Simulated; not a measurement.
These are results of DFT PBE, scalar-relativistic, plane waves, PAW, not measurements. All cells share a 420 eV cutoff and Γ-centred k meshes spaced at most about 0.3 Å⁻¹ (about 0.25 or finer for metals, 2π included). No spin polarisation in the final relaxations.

All energies are static (0 K, no zero-point motion).

Two forms of Pd2Pt were relaxed alike.

A.

Space group Fd-3m:1 (No. 227). a = 7.278 Å, b = 7.278 Å, c = 7.278 Å, α = 90.00°, β = 90.00°, γ = 90.00°
| atom | site | symmetry | x | y | z |
| --- | --- | --- | --- | --- | --- |
| Pd | 16d | .-3m | 0.1250 | 0.6250 | 0.1250 |
| Pt | 8a | -43m | 0.5000 | 0.0000 | 0.5000 |

B.

Space group P6/mmm (No. 191). a = 4.514 Å, b = 4.514 Å, c = 2.666 Å, α = 90.00°, β = 90.00°, γ = 120.00°
| atom | site | symmetry | x | y | z |
| --- | --- | --- | --- | --- | --- |
| Pd | 2d | -6m2 | 0.3333 | 0.6667 | 0.5000 |
| Pt | 1a | 6/mmm | 0.0000 | 0.0000 | 0.0000 |

**Question.** Which form is favoured at zero pressure, and by what margin per atom?

**Answer.** B is lower, by 193 meV/atom. A has the cubic Laves (C15) type, space group Fd-3m (No. 227), 16.1 Å³/atom and no gap on its mesh; B has space group P6/mmm (No. 191), 15.7 Å³/atom and no gap. Counting all near atoms (those within 1.25 times the shortest distance at each site; a plus sign parts nearer from farther groups), A has Pd 6+6, Pt 16 and B has Pd 11, Pt 14. Even the lower one lies +0.12 eV/atom against the reference forms of the elements (uncorrected), so neither is stable at this level. Both come from invented guesses.

These runs have no spin–orbit coupling, which can matter for Pt. A magnetic state wasn't ruled out in cells without spin, among them P6/mmm. Cells relaxed within their symmetry can be saddle points.

Time and hardware: of two of the runs behind this (PBE cell relaxation; inputs of 3 to 6 atoms), the shorter took 30 s of wall time and the longer 31 s, on one thread of Intel Xeon 6975P-C (Granite Rapids). Launch command: `dft run input.yaml --threads 1 --pin off --max-ram 2560MiB --backend cpu --events-out ev --progress --plain --runs-dir out`. The hosts were shared with other jobs. The program was a development build.
